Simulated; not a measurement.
Level of theory: DFT PBE, scalar-relativistic, plane waves, PAW. Cutoff 420 eV, Γ-centred meshes of about 0.25 Å⁻¹ or finer for metals and 0.3 Å⁻¹ for insulators (2π included), Gaussian smearing. No spin polarisation.

Relaxed structures of Be6S, with energies over the first row. Coordination counts Be atoms around S (those within 1.25 times the shortest such distance or 1.15 times the sum of covalent radii; a plus sign parts nearer from farther groups; the shortest distance is added where it is long for a bond).

| # | form | sites | V (Å³/atom) | coordination | ΔE (meV/atom) |
| --- | --- | --- | --- | --- | --- |
| 1 | I4/mmm | Be 8g, 4e; S 2a | 9.8 | S 8 from 2.4 Å | 0 |
| 2 | P31m | Be 1a, 3c, 2b; S 1a | 11.2 | S 3+1 | 8 |
| 3 | P4/mmm | Be 4i, 1b, 1d; S 1a | 9.7 | S 8 from 2.4 Å | 20 |
| 4 | P-31m | Be 6k; S 1a | 10.4 | S 6 | 91 |

A further structure, relaxed alike:

Space group R-3:H (No. 148). a = 3.862 Å, b = 3.862 Å, c = 16.866 Å, α = 90.00°, β = 90.00°, γ = 120.00°
```
atom  site  symmetry       x       y       z
  Be   18f         1  0.0009  0.6676  0.2208
   S    3a       -3. 0.0000  0.0000  0.0000
```

**Question.** Where does it fall in the ranking, and at what energy?

**Answer.** It is the highest, 104 meV/atom above row 1, with space group R-3 (No. 148) and 10.4 Å³/atom. Counting Be atoms around S, this cell has S 6 and row 1 has S 8 from 2.4 Å. Be is surrounded by 9 Be at 2.23–2.24 Å and 1 S at 2.30 Å; around S lie 6 Be at 2.30 Å.

Even the lowest cell shown lies +0.09 eV/atom against the elements' standard structures at this level. For metals, differences of a few meV/atom aren't resolved. With atoms moved at random, row 3 (by 85 meV/atom) fell into a lower structure and row 2 came back. Row 1, row 4 and the further cell had no clear such test and can be saddle points. Some structure types and database cells were kept out of the candidates from the start, so a known form may be missing.

Cost: 5 of the runs behind this (PBE cell relaxation; inputs of 7 atoms) took 61 s to 2.5 min of wall time each (median 1.9 min), on one thread of Intel Xeon at 2.5 GHz (Skylake/Cascade Lake). Launch command: `dft run input.yaml --threads 1 --pin off --max-ram 2560MiB --backend cpu --events-out ev --progress --plain --runs-dir out`. The hosts were shared, so the times are rough. The program was a development build.
